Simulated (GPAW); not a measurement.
CuO:

```
Cu O
1.0
     2.55255    0.00000    0.00000
     0.00000    2.55255    0.00000
     0.00000    0.00000    2.55255
Cu O
1 1
Direct
  0.00000 0.00000 0.00000
  0.50000 0.50000 0.50000
```

Measurements of this composition are mostly on another form, of space group No. 15.

| Quantity | Value |
| --- | --- |
| Program | GPAW 26.7.0 |
| Task | relaxation of cell and atoms |
| Functional | PBE |
| Potentials or basis | GPAW PAW data sets (gpaw-data 1.2.1) |
| Cutoff | 800 eV |
| Basis | pw |
| k mesh | 10 × 10 × 10 |
| Occupations | fermi-dirac, width 0.05 eV |
| Spin | no spin polarisation |

At the start: pressure 22.3 GPa; volume 8.32 Å³/atom.

**Question.** How do energy, volume and symmetry change on relaxing?

**Answer.** Over 4 steps the energy falls by 59.3 meV/atom and the volume is 9.19 Å³/atom (+10.5 %); space group Pm-3m (No. 221, to 0.05 Å).

Step by step:
| step | energy change (eV) | largest force (eV/Å) | pressure (GPa) | volume (Å³) |
| --- | --- | --- | --- | --- |
| 1 | 0.0000 | 0.0000 | 22.32 | 16.63 |
| 2 | -0.0514 | 0.0000 | 15.84 | 17.05 |
| 3 | -0.1171 | 0.0000 | 1.70 | 18.22 |
| 4 | -0.1185 | 0.0000 | 0.17 | 18.37 |

Final structure:
```
Cu O
1.0
     2.63877    0.00000    0.00000
     0.00000    2.63877    0.00000
     0.00000    0.00000    2.63877
Cu O
1 1
Cartesian
  0.0000 0.0000 0.0000
  1.3194 1.3194 1.3194
```

Caveat: with this Cu data set, volumes or pressures lay over 1.5 % or 2 GPa off other programs in two to four cells of ten; the real-space grid changes only in steps as the cell moves; an odd number of electrons without spin polarisation forces a metal; a magnetic or distorted state may lie lower; the run has no spin polarisation.

Timing: the PBE cell relaxation behind this (2 atoms in its input) took 82 s on one thread of Arm Neoverse V1. The host was shared, so the time is rough.
